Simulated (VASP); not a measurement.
VASP 6.6.1 run: MgTe

INCAR

```
ISIF = 2
PREC = Normal
NELM = 120
LREAL = .FALSE.
IBRION = -1
EDIFF = 1E-7
IMIX = 1
LWAVE = .FALSE.
NSW = 0
SIGMA = 0.02
LCHARG = .FALSE.
LASPH = .TRUE.
ENCUT = 520
NBANDS = 11
AMIX = 0.2
GGA = PE
ISMEAR = -1
```

KPOINTS

```
KPOINTS created by Atomic Simulation Environment
0
Gamma
6 6 6
0 0 0
```

POSCAR

```
Mg Te
 1.0000000000000000
     0.0000000000000000    2.9754042787000001    2.9754042787000001
     2.9456502359000001    0.0000000000000000    2.9754042787000001
     2.9456502359000001    2.9754042787000001    0.0000000000000000
 Mg  Te
   1   1
Cartesian
  0.0000000000000000  0.0000000000000000  0.0000000000000000
  2.9456502359000001  2.9754042787000001  2.9754042787000001
```

The recommended PBE PAW datasets give the neutral cell 8 valence electrons.

Command

```
mpirun -np 1 vasp_std
```

OSZICAR

```
N       E                     dE             d eps       ncg     rms          rms(c)
DAV:   1     0.212816652238E+02    0.21282E+02   -0.31165E+03   660   0.560E+02
DAV:   2    -0.513897787957E+01   -0.26421E+02   -0.25149E+02   787   0.836E+01
DAV:   3    -0.645438803407E+01   -0.13154E+01   -0.13136E+01   844   0.199E+01
DAV:   4    -0.646852215233E+01   -0.14134E-01   -0.14133E-01   766   0.248E+00
DAV:   5    -0.646879071395E+01   -0.26856E-03   -0.26856E-03   826   0.334E-01    0.326E+00
DAV:   6    -0.636787462548E+01    0.10092E+00   -0.60188E-02   722   0.877E-01    0.270E+00
DAV:   7    -0.631644476911E+01    0.51430E-01   -0.35252E-02   752   0.689E-01    0.229E+00
DAV:   8    -0.629025731063E+01    0.26187E-01   -0.16117E-02   751   0.463E-01    0.195E+00
DAV:   9    -0.627669450738E+01    0.13563E-01   -0.79812E-03   737   0.327E-01    0.163E+00
DAV:  10    -0.626960158168E+01    0.70929E-02   -0.42599E-03   750   0.246E-01    0.136E+00
...
DAV:  26    -0.626146919211E+01   -0.44633E-06   -0.11942E-06   726   0.615E-03    0.405E-02
DAV:  27    -0.626146968024E+01   -0.48813E-06   -0.80019E-07   714   0.507E-03    0.320E-02
DAV:  28    -0.626147013219E+01   -0.45195E-06   -0.53808E-07   717   0.419E-03    0.253E-02
DAV:  29    -0.626147051786E+01   -0.38567E-06   -0.36288E-07   717   0.346E-03    0.200E-02
DAV:  30    -0.626147083026E+01   -0.31241E-06   -0.24532E-07   723   0.286E-03    0.158E-02
DAV:  31    -0.626147107340E+01   -0.24314E-06   -0.16618E-07   690   0.237E-03    0.125E-02
DAV:  32    -0.626147125821E+01   -0.18481E-06   -0.11276E-07   696   0.196E-03    0.986E-03
DAV:  33    -0.626147139549E+01   -0.13728E-06   -0.76291E-08   641   0.162E-03    0.781E-03
DAV:  34    -0.626147149408E+01   -0.98591E-07   -0.51107E-08   393   0.136E-03
   1 F= -.62614715E+01 E0= -.62614713E+01  d E =-.466132E-06
```

From OUTCAR

```
k-points           NKPTS =     30   k-points in BZ     NKDIM =     30   number of bands    NBANDS=     11

   NELECT =       8.0000    total number of electrons

   dimension x,y,z NGX =    24 NGY =   24 NGZ =   24
   dimension x,y,z NGXF=    48 NGYF=   48 NGZF=   48

  energy-cutoff  :      520.00
  volume of cell :       52.16
      direct lattice vectors                 reciprocal lattice vectors
     0.000000000  2.975404279  2.975404279    -0.169741809  0.168044391  0.168044391
     2.945650236  0.000000000  2.975404279     0.169741809 -0.168044391  0.168044391
     2.945650236  2.975404279  0.000000000     0.169741809  0.168044391 -0.168044391

 k-points in reciprocal lattice and weights: KPOINTS created by Atomic Simulation Env
   0.00000000  0.00000000  0.00000000       0.005
   0.16666667 -0.00000000 -0.00000000       0.037
   0.33333333 -0.00000000 -0.00000000       0.037
   0.50000000  0.00000000  0.00000000       0.019
   0.16666667  0.16666667  0.00000000       0.019
   0.33333333  0.16666667 -0.00000000       0.074
   0.50000000  0.16666667  0.00000000       0.074
  -0.33333333  0.16666667  0.00000000       0.074
   ...

 E-fermi :   4.8575

 k-point     1 :       0.0000    0.0000    0.0000
  band No.  band energies     occupation
      1      -6.8206      2.00000
      2       4.6020      1.99999
      3       4.6621      1.99989
      4       4.6621      1.99989
      5       6.8740      0.00000
      6      10.6059      0.00000
      7      10.6059      0.00000
      8      10.6893      0.00000
      9      12.7991      0.00000
     10      12.9237      0.00000
     11      12.9237      0.00000

 k-point     2 :       0.1667   -0.0000   -0.0000
  band No.  band energies     occupation
      1      -6.5917      2.00000
      2       2.8228      2.00000
      3       4.4804      2.00000
      4       4.4977      2.00000
      5       8.0030      0.00000
      6      10.5709      0.00000
      7      10.5924      0.00000
      8      10.6866      0.00000
      9      11.6244      0.00000
     10      11.6601      0.00000
     11      12.3776      0.00000

 k-point     3 :       0.3333   -0.0000   -0.0000
  band No.  band energies     occupation
      1      -6.0311      2.00000
      2       0.6810      2.00000
      3       4.2232      2.00000
      4       4.2421      2.00000
      5       7.9758      0.00000
      6       9.4555      0.00000
      7       9.5493      0.00000
      8      11.0886      0.00000
      9      13.0037      0.00000
     10      13.3781      0.00000
     11      13.4005      0.00000

 k-point     4 :       0.5000    0.0000    0.0000
  band No.  band energies     occupation
      1      -5.6648      2.00000
      2      -0.2506      2.00000
      3       4.1059      2.00000
      4       4.1405      2.00000
      5       7.8246      0.00000
      6       9.0393      0.00000
      7       9.1241      0.00000
      8      10.7429      0.00000
      9      14.9919      0.00000
     10      15.7662      0.00000
     11      15.8151      0.00000

 k-point     5 :       0.1667    0.1667    0.0000
  band No.  band energies     occupation
      1      -6.5193      2.00000
      2       3.0075      2.00000
      3       3.9907      2.00000
      4       4.0649      2.00000
      5       8.3438      0.00000
      6       9.3656      0.00000
      7       9.9460      0.00000
      8      11.7301      0.00000
      9      11.7601      0.00000
     10      13.2709      0.00000
     11      13.7494      0.00000

 ...

  Total        0.5099896      0.2722211      0.2722211      0.0000000      0.0000000      0.0000000
  in kB       15.6663825      8.3623686      8.3623686      0.0000000      0.0000000      0.0000000
  external PRESSURE =      10.7970399 kB  Pullay stress =       0.0000000 kB

 POSITION                                       TOTAL-FORCE (eV/Angst)
 -----------------------------------------------------------------------------------
      0.00000      0.00000      0.00000         0.000000     -0.000000      0.000000
      2.94565      2.97540      2.97540        -0.000000      0.000000     -0.000000
 -----------------------------------------------------------------------------------
    total drift:                               -0.000000     -0.000000      0.000000

  FREE ENERGIE OF THE ION-ELECTRON SYSTEM (eV)
  ---------------------------------------------------
  free  energy   TOTEN  =        -6.2614714941 eV

  energy  without entropy=       -6.2614710279  energy(sigma->0) =       -6.26147126
```

It converged. Results: gap between bands v and c on the k mesh 0.38 eV; least direct gap on the k mesh 2.21 eV; pressure 1.1 GPa. Band v is the last that the valence electrons fill when counted band by band, and c is the next.

On sound settings PBE gives a gap of 0.38 eV on its mesh and a pressure of 1.0 GPa for the intended cell.

The run took about 18 s on one core of a shared host (Intel Xeon Platinum 8488C) and held 0.14 GiB at most.
